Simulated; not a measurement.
## Structure optimisation: mercury, omega (AlB2-type)

All numbers below come from an electronic-structure code, DFT, PBEsol, plane waves (420 eV) with PAW, scalar-relativistic. (PAW data from PBE, frozen cores regenerated.)

k-point mesh 7×7×10, Fermi-Dirac smearing 0.1 eV, no spin polarisation. Cell and atoms relax.

Starting structure:

```cif
data_structure
_symmetry_space_group_name_H-M 'P 1'
_symmetry_Int_Tables_number 1
_cell_length_a 5.0708
_cell_length_b 5.0708
_cell_length_c 3.1084
_cell_angle_alpha 90.000
_cell_angle_beta 90.000
_cell_angle_gamma 120.000
_cell_volume 69.22
loop_
_atom_site_label
_atom_site_type_symbol
_atom_site_fract_x
_atom_site_fract_y
_atom_site_fract_z
_atom_site_occupancy
Hg1 Hg 0.00000 0.00000 0.00000 1
Hg2 Hg 0.33333 0.66667 0.50000 1
Hg3 Hg 0.66667 0.33333 0.50000 1
```

What cell does the relaxation end in?

P6/mmm with a = 5.256 Å, c = 3.023 Å (c/a = 0.575); 24.11 Å³ per atom against 23.07 at the start (4.5 %).

How much energy does the relaxation gain?

11.5 meV per atom.

Path of the relaxation (the plane waves are chosen anew near the end, which can shift the energy a little):

| step | E − E(final) (meV/atom) | V (Å³/atom) | P (GPa) | max force (eV/Å) |
| --- | --- | --- | --- | --- |
| 0 | 11.54 | 23.073 | 2.01 | 0.000 |
| 1 | 2.88 | 24.129 | 0.08 | 0.000 |
| 2 | 1.52 | 24.236 | -0.11 | 0.000 |
| 3 | 0.30 | 24.196 | -0.13 | 0.000 |
| 4 | 0.22 | 24.141 | -0.05 | 0.000 |
| 5 | 0.21 | 24.107 | 0.00 | 0.000 |
| 6 | 0.00 | 24.107 | -0.01 | 0.000 |

Time and hardware: the PBEsol relaxation behind this (3 atoms in its input) needed 14 s of wall time on 2 threads of Arm Neoverse V2. The host was shared, and the program was a development build.
